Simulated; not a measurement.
## Energy ranking of SrGe2Mo2 structures

All numbers below come from DFT PBE, scalar-relativistic, plane waves, PAW. All cells share a 420 eV cutoff and Γ-centred k meshes spaced at most about 0.3 Å⁻¹ (about 0.25 or finer for metals, 2π included). Cells run with spin keep no moment; the others have no spin polarisation.

Energies over the elements count from the elements' standard structures at the same level, with no fitted energy shifts.

These are static total energies at zero pressure. Only the structures computed here compete, so a lower one can exist.

Invented guesses were relaxed alike, and ends that match in structure were merged. ΔE counts from the first row. Coordination counts Ge atoms around Mo and Sr (those within 1.25 times the shortest such distance or 1.15 times the sum of covalent radii, 1.27 where that leaves under three; the shortest distance is added where it exceeds 1.18 times the sum of covalent radii; a slash parts the counts of unlike sites). The ends were matched against large subsets of the Crystallography Open Database and the Materials Project, so a missing match doesn't prove that a structure is unreported.

| # | reached from | type and space group | atoms | Å³/atom | coordination | ΔE (meV/atom) | gap on mesh (eV) | in databases |
| --- | --- | --- | --- | --- | --- | --- | --- | --- |
| 1 | random cell | P4/mmm (No. 123) | 5 | 21.1 | Sr 8, Mo 4 | 0 | 0.00 | no match |
| 2 | CeMg2Si2 type (P4/mmm) | P4/mmm (No. 123) | 5 | 21.5 | Sr 8, Mo 4 | 44 | 0.00 | no match |
| 3 | random cell | P4/mmm (No. 123) | 5 | 27.5 | Sr 2, Mo 4 | 372 | 0.00 | no match |
| 4 | random cell | P4/mmm (No. 123) | 5 | 29.4 | Sr 2, Mo 4 | 471 | 0.00 | no match |
| 5 | random cell | P6/mmm (No. 191) | 5 | 32.3 | Sr 12 from 5.2 Å, Mo 6 | 876 | 0.00 | no match |
| 6 | random cell | Cmmm (No. 65) | 5 | 25.1 | Sr 4, Mo 2/4 from 3.4 Å | 905 | 0.00 | no match |
| 7 | random cell | P6/mmm (No. 191) | 5 | 32.1 | Sr 2, Mo 6 from 4.0 Å | 1982 | 0.00 | no match |

The lowest: Space group P4/mmm (No. 123), tetragonal, a = 3.417 Å, c = 9.051 Å. Around Sr lie 8 Ge at 3.39 Å, 4 Sr at 3.42 Å and 2 Mo at 3.43 Å; around Ge lie 4 Mo at 2.63 Å and 4 Sr at 3.39 Å; around Mo lie 1 Mo at 2.20 Å, 4 Ge at 2.63 Å, 4 Mo at 3.42 Å and 1 Sr at 3.43 Å. Its energy over the elements is +0.07 eV/atom. It can't be a ground state, since the elements alone are lower. An observed structure of this formula, if there is one, may be missing.

```xyz
5
Lattice="3.4170 0.0000 0.0000 0.0000 3.4170 0.0000 0.0000 0.0000 9.0508" Properties=species:S:1:pos:R:3 pbc="T T T"
Sr    0.0000    0.0000    0.0000
Ge    1.7085    1.7085    2.3818
Ge    1.7085    1.7085    6.6689
Mo    0.0000    0.0000    5.6231
Mo    0.0000    0.0000    3.4276
```

The second: Space group P4/mmm (No. 123), tetragonal, a = 4.676 Å, c = 4.915 Å. Sr has 8 Ge at 3.39 Å and 8 Mo at 3.48 Å; Ge has 4 Mo at 2.71 Å, 4 Ge at 3.31 Å and 4 Sr at 3.39 Å; Mo is surrounded by 1 Mo at 2.17 Å, 4 Ge at 2.71 Å, 1 Mo at 2.75 Å and 4 Sr at 3.48 Å. Counting Ge atoms around Mo and Sr, the first and the second both have Sr 8, Mo 4. Cells relaxed within their symmetry can be saddle points.

```xyz
5
Lattice="4.6764 0.0000 0.0000 0.0000 4.6764 0.0000 0.0000 0.0000 4.9153" Properties=species:S:1:pos:R:3 pbc="T T T"
Sr    0.0000    0.0000    0.0000
Ge    0.0000    2.3382    2.4577
Ge    2.3382    0.0000    2.4577
Mo    2.3382    2.3382    1.0830
Mo    2.3382    2.3382    3.8323
```

Some candidate types were left out of the draw beforehand, so a known form may be missing.
